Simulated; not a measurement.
## Two states of VF2

```xyz
6
Lattice="4.8438 0.0000 0.0000 0.0000 4.8438 0.0000 0.0000 0.0000 3.1841" Properties=species:S:1:pos:R:3 pbc="T T T"
V     0.0000    0.0000    0.0000
V     2.4219    2.4219    1.5920
F     1.4725    1.4725    0.0000
F     3.3713    3.3713    0.0000
F     3.8944    0.9494    1.5920
F     0.9494    3.8944    1.5920
```

The numbers come from plane-wave PAW DFT: r2SCAN, 500 eV, 5×5×7 Γ-centred k points, fermi-dirac occupations (width 0.0156 eV). Nothing was relaxed.

State A: V1 up, V2 up (collinear spin). State B: V1 up, V2 down (collinear spin).

Question: Which state is lower, and how do they differ?

Answer: They are level within 1 meV an atom.

```csv
state,free energy (meV/atom),largest moment in a small sphere (μB),net moment (μB/cell),gap on mesh (eV),pressure (GPa),largest force (eV/Å)
A,0.0,2.29,6.00,1.44,-0.1,0.01
B,0.7,2.27,0.00,2.16,-0.2,0.01
```

Origin: a known structure type with other elements, at an estimated volume, so it need not be a known compound. Caveats: an odd or shifted mesh can miss the band edges, so this level's true gap may be smaller.

Run times: of two timed runs behind this (inputs of 6 atoms), the shorter took 81 s of wall time and the longer 82 s, on one thread (processor not recorded). The program was a development build.
